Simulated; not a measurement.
The calculation used DFT PBE, scalar-relativistic, plane waves, PAW. Cutoff 420 eV, Γ-centred meshes of about 0.25 Å⁻¹ or finer for metals and 0.3 Å⁻¹ for insulators (2π included), Gaussian smearing. No spin polarisation.

Relaxed structures of LiPS₃, with energies over the first row. Coordination counts S atoms around Li and P (those within 1.25 times the shortest such distance or 1.15 times the sum of covalent radii; a plus sign parts nearer from farther groups).

| # | form | sites | V (Å³/atom) | coordination | ΔE (meV/atom) |
| --- | --- | --- | --- | --- | --- |
| 1 | Pmc2_1 | Li 2a; P 2b; S 2b, 2b, 2a | 23.0 | Li 5, P 2+2 | 0 |
| 2 | R3 | Li 3a; P 3a; S 9b | 31.3 | Li 3, P 3 | 26 |
| 3 | Cm | Li 2a; P 2a; S 4b, 2a | 33.4 | Li 4, P 3 | 78 |
| 4 | C2/m | Li 4h; P 4g; S 4i, 8j | 17.8 | Li 6, P 6 | 151 |
| 5 | R3m | Li 3a; P 3a; S 9b | 28.9 | Li 3, P 3 | 177 |

A further structure, relaxed alike:

```
Li P S
1.0
     2.91278    1.68169    5.94185
    -2.91278    1.68169    5.94185
     0.00000   -3.36339    5.94185
Li P S
2 2 6
Direct
  0.63704 0.63704 0.63704
  0.36296 0.36296 0.36296
  0.83584 0.83584 0.83584
  0.16416 0.16416 0.16416
  0.04745 0.43579 0.79632
  0.43579 0.79632 0.04745
  0.79632 0.04745 0.43579
  0.95254 0.56421 0.20367
  0.56421 0.20367 0.95254
  0.20367 0.95254 0.56421
```

**Question.** Place it among the others.

**Answer.** It falls between rows 3 and 4, 129 meV/atom above row 1, with space group R-3 (No. 148) and 17.5 Å³/atom. Counting S atoms around Li and P, this cell has Li 3+3, P 6 and row 1 has Li 5, P 2+2. Around Li lie 3 S at 2.46 Å and 3 S at 2.83 Å; P has 6 S at 2.25–2.26 Å; S is surrounded by 2 P at 2.25–2.26 Å, 1 Li at 2.46 Å and 1 Li at 2.83 Å.

No dispersion correction is applied, so the spacing and binding between layers, chains or molecules are poorly described (Pmc2_1, R3, Cm, R3m), and this can change margins and order among such cells. Row 1 has imaginary phonons (to 27i cm⁻¹), so it is a saddle point at this level. With atoms moved at random, row 3 went lower on a coarse mesh, which no converged run confirmed. With atoms moved at random, row 2 came back. Row 4, row 5 and the further cell had no clear such test and can be saddle points. The part of the Crystallography Open Database at hand lists LiPS3 in space group No. 12, among them C2/m; no cell here was matched to those entries.

Wall times, where recorded: PBE cell relaxation (6 runs, 5 to 10 atoms), 28 s to 6.5 min each on one thread; PBE phonon run, 17 min on 3 threads. They ran on Arm Neoverse V2. Launch command of the longest: `dft run input.yaml --threads 3 --pin off --max-ram 7680MiB --backend cpu --events-out ev --progress --plain --runs-dir out`. Each time covers all that its run computed. The hosts were shared, so the times are rough. The program was a development build.
